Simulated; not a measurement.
Zincblende LaBi, relaxed with r2SCAN, was run under altered settings. All numbers are computed, without spin polarisation but where a row says otherwise.

```xyz
2
Lattice="0.0000 3.6940 3.6940 3.6940 0.0000 3.6940 3.6940 3.6940 0.0000" Properties=species:S:1:pos:R:3 pbc="T T T"
La    0.0000    0.0000    0.0000
Bi    1.8470    1.8470    1.8470
```

The base run's other keys:
```yaml
kpoints:
  mp_grid: { grid: [4, 4, 4] }
hamiltonian:
  xc: hse06
scf:
  occupations: { method: fixed }
  n_extra_bands: 4
```

It takes 15 iterations with 1989 plane waves at 420 eV and 8 k points, and leaves a mean stress of -0.12 GPa. The gap over this mesh is 1.738 eV.

Outcomes, with energy and stress as changes against the base:
```
                                     setting    outcome  ΔF (meV/atom)  Δ mean stress (GPa)  gap on the mesh (eV)  iterations
   PBE hybrid, exx coeff -0.2, omega 0.1 1/Å    refused              –                    –                     –           –
      PBE hybrid, exx coeff 0.75, unscreened  converged              –                 -0.4                 5.018          20
PBE hybrid, exx coeff 0.75, omega 0.2078 1/Å  converged              –                 -0.5                 3.030          20
 PBE hybrid, exx coeff 0.1, omega 0.2078 1/Å  converged              –                 +0.2                 1.420          15
    magnetization.initial_magnetization: 6.0    refused              –                    –                     –           –
        scf.occupations: methfessel_paxton 4    cut off              –                    –                     –          80
```
A dash marks a value that wasn't obtained or can't be compared. «Cut off» means the job's short time limit, which needn't be the setting's fault. Stress is positive in compression.

- PBE hybrid, exx coeff -0.2, omega 0.1 1/Å. The input is refused before any iteration. Error: invalid value for `hamiltonian.xc.exx.coeff`: must be finite and in (0, 1]; got -0.2
- PBE hybrid, exx coeff 0.75, unscreened. That is 75 % exact exchange, at all ranges, against HSE06's 25 % screened at 0.208 1/Å. The mean stress moves by -0.4 GPa and the gap on the mesh by +3.280 eV (to 5.018). Totals of different functionals aren't comparable.
- PBE hybrid, exx coeff 0.75, omega 0.2078 1/Å. That is 75 % exact exchange, screened with ω = 0.2078 1/Å, against HSE06's 25 % screened at 0.208 1/Å. The mean stress moves by -0.5 GPa and the gap on the mesh by +1.291 eV (to 3.030). Totals of different functionals aren't comparable.
- PBE hybrid, exx coeff 0.1, omega 0.2078 1/Å. That is 10 % exact exchange, screened with ω = 0.2078 1/Å, against HSE06's 25 % screened at 0.208 1/Å. The mean stress moves by +0.2 GPa and the gap on the mesh by -0.318 eV (to 1.420). Totals of different functionals aren't comparable.
- magnetization.initial_magnetization: 6.0. It is rejected at once. Error: inconsistent input (scf.occupations.method, magnetization): a σ = 0 step fill (method: fixed, or a smearing width below the step floor) with no hard lock on the total moment puts the same N_el/2 bands in each spin channel, which gives a total moment of zero, but the starting moments sum to +6.0000 μB […]
- scf.occupations: methfessel_paxton 4. The run had no result when its short time limit came, after 80 iterations (the base needs 15). Error: SIGTERM received: cancelled by the caller after 17 completed hybrid outer cycles

Spin-orbit coupling is left out; in compounds of Pb, Bi, Tl or Hg it can lower a gap by up to about 1 eV, split its edges or invert the bands.

The stress of a hybrid is loosely converged in these runs.

The meshes of the hybrids are coarse, so their gaps aren't converged to the digits shown.
